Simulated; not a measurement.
Input

```yaml
crystal:
  lattice:
    - [2.5265968697, 0.0, 0.0]
    - [0.0, 2.5265968697, 0.0]
    - [0.0, 0.0, 2.5265968697]
  atoms:
    - { symbol: Ru, position: [0.0, 0.0, 0.0] }
hamiltonian:
  xc: rpbe
  pseudopotentials:
    kind: paw
    paw:
      Ru: "pseudopotentials/Ru.paw"
basis:
  ecutwfc: 420
  fft_grid_basis: typed
kpoints:
  mp_grid: { grid: [20, 20, 20], shift: [0, 0, 0] }
magnetization:
  spin_polarized: false
scf:
  occupations: { method: fermi_dirac, width: 0.1 }
```

Terminal output

```
Engine: dft, x86_64-unknown-linux-gnu
Pseudopotentials: kind: paw
Pseudopotential: Ru, paw, valence charge 16, recommended cutoff 420 eV (normal) 
Functional definition: RPBE
  parameter kappa = 0.804
  parameter beta = 0.06672455060314922
  exchange = rpbe_x(kappa = kappa, mu = beta*pi^2/3)
  correlation = pbe_c(beta = beta)
Crystal: 1 atoms, lattice volume = 16.129 Å³
Basis set: ecut = 420 eV, 305 PW (Γ)
Bands: 12, of which v1, the nominal top of the filled ones, is band 8 counted from 1 (7 counted from 0)
Symmetry: 48 space group operations
Space group: Pm-3m (ITA 221), of the structure as read, at distance tolerance 2.5e-5 Å
k-points: 286 of 8000
Non-local potential: Ru, projectors of the file, l = 0: 3, l = 1: 2, l = 2: 2, l = 3: 1
PAW form: soft (Blöchl's): semilocal exchange-correlation on the pseudo side does not see the compensation charge
PAW frozen core: Ru, regenerated for the run's functional, and the local potential with it (the file was generated under x = pbe(κ = 0.804, μ = 0.2195149727645171), c = pbe(β = 0.06672455060314922))
PAW one-centre angular grid: Ru, 590 points (default); XC on 64 Gauss nodes
Initial density: superposition of atomic densities (neutral atoms: chi_scale 0, normalization atom), corrected by the library's trained network
Initial wavefunctions: pseudopotential atomic-orbital guess
Functional: x = rpbe, c = pbe(β = 0.06672455060314922)
SCF iter   1: F=—  HF=-5884.898655 eV  |F-HF|=—  |Δ(HF+E_count)|=         —  Δρ=6.75e-3  dr2=2.60e-3  ethr=1.77e-3  ⟨swp⟩=5.0  Hψ=19253  notcnv=0
SCF iter   2: F=—  HF=-5884.898757 eV  |F-HF|=—  |Δ(HF+E_count)|=   1.01e-4  Δρ=3.89e-3  dr2=8.01e-4  ethr=1.63e-5  ⟨swp⟩=2.3  Hψ=6890  notcnv=0
SCF iter   3: F=—  HF=-5884.899107 eV  |F-HF|=—  |Δ(HF+E_count)|=   3.50e-4  Δρ=4.12e-4  dr2=2.33e-5  ethr=5.00e-6  ⟨swp⟩=2.0  Hψ=3863  notcnv=0
SCF iter   4: F=—  HF=-5884.899104 eV  |F-HF|=—  |Δ(HF+E_count)|=   2.88e-6  Δρ=1.47e-4  dr2=1.53e-6  ethr=1.45e-7  ⟨swp⟩=2.2  Hψ=5778  notcnv=0
iter 5 did not close the SCF: its close was put off for the readings that it lacked (scf_convergence_deferred on its scf_iter line)
SCF iter   5: F=-5884.899104 eV  HF=-5884.899104 eV  |F-HF|=5.56e-8  |Δ(HF+E_count)|=   3.99e-7  Δρ=2.02e-5  dr2=2.50e-8  ethr=9.56e-9  ⟨swp⟩=2.4  Hψ=5121  notcnv=0
SCF iter   6: F=-5884.899104 eV  HF=-5884.899104 eV  |F-HF|=1.47e-9  |Δ(HF+E_count)|=   5.80e-8  Δρ=5.57e-6  dr2=1.92e-9  ethr=1.56e-10  ⟨swp⟩=1.1  Hψ=10102  notcnv=0
SCF 1 converged in 6 iterations: F = -5884.899104 eV  dr2 = 1.92e-9
SCF converged after 6 iterations
Free energy (F): -5884.899104 eV
Harris-Foulkes:  -5884.899104 eV  (|F-HF|=1.47e-9)
Internal energy: -5884.847264 eV  (E = F + TS)
E sigma→0 (E₀):  -5884.873184 eV
Entropy (-TS):   -0.051840 eV (-51.840 meV/atom)
Fermi energy:    19.289940 eV
--- Per-component energies (eV) ---
  E_band       = -116.150467
  E_kinetic    = 514.824287
  E_local      = -1516.302625  (includes V_loc(G=0)·N_el)
  E_nonlocal   = 344.602723
  E_hartree    = 500.505554
  E_xc         = -189.634278
  E_vxc        = -237.638588  (∫ρ·V_xc dr)
  E_paw        = -3468.931577  (= ΣΔE_a)
  E_vpaw       = -222.648467  (= ΣTr[D̂ρ^β])
  E_aug_tail   = -0.000164  (compensation charges beyond the density's cutoff)
  E_ewald      = -2069.810987
  E_core_change = -0.100197  (= ΣΔE_core)
  E_smearing   = -0.051840  (= −TS)
  E_closure    = 0.000000  (closes the sum)
  Σ components = -5884.899104   (vs F -5884.899104, Δ=0.00e0)
```

Time and hardware: the run behind this took 1.8 s (wall time) on 2 threads of Intel Xeon Platinum 8259CL (Skylake/Cascade Lake). The host was shared, and the program was a development build.
